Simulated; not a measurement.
Structure: Ga4Bi3P as one 8-atom ordering (P-43m) on the zincblende lattice, at its r2SCAN minimum. Around P lie 4 Ga at 2.46 Å; around Ga lie 1 P at 2.46 Å and 3 Bi at 2.72 Å; around Bi lie 4 Ga at 2.72 Å.

Space group P-43m (No. 215). a = 6.124 Å, b = 6.124 Å, c = 6.124 Å, α = 90.00°, β = 90.00°, γ = 90.00°

| atom | site | symmetry | x | y | z |
| --- | --- | --- | --- | --- | --- |
| P | 1a | -43m | 0.0000 | 0.0000 | 0.0000 |
| Ga | 4e | .3m | 0.7684 | 0.7684 | 0.7684 |
| Bi | 3c | -42.m | 0.5000 | 0.5000 | 0.0000 |

The questions ask for values computed with a PAW code on this geometry. Simulation only: non-magnetic, and no claim that this is the phase found in nature.

(1) What gap does r2SCAN give, and where are the band edges?

(2) What does PBE give for the gap (4×4×4 mesh)?

(3) What does PBE+SOC give for the gap (4×4×4 mesh)?

Answers

(1) With r2SCAN the bands overlap by 0.16 eV (counted from 1, band 51 peaks at Γ and band 52 bottoms out at R): no gap.

(2) PBE gives no gap: the lowest nominally empty band dips 0.39 eV below the top of the last filled one (its bottom at R, the top at Γ), so the cell is a metal or semimetal at this level.

(3) PBE+SOC gives no gap: the lowest nominally empty band dips 0.78 eV below the top of the last filled one (its bottom at R, the top at Γ), so the cell is a metal or semimetal at this level. Spin-orbit coupling itself accounts for -0.39 eV.

Only the levels marked +SOC include spin-orbit coupling.

Run times: 5 timed runs behind this (inputs of 8 atoms) needed 4.4 to 35 s of wall time each (median 17 s), on 2 threads of AMD EPYC 7R13 (Zen 3), plus one NVIDIA H100 GPU for one of the runs. Among them: r2SCAN single point, 10 s on 2 threads; PBE band structure, 17 s on 2 threads; PBE relaxation, 18 s on 2 threads; r2SCAN relaxation, 35 s on 2 threads. This isn't a like-for-like benchmark. The hosts were shared, so the times are rough. The program was a development build.
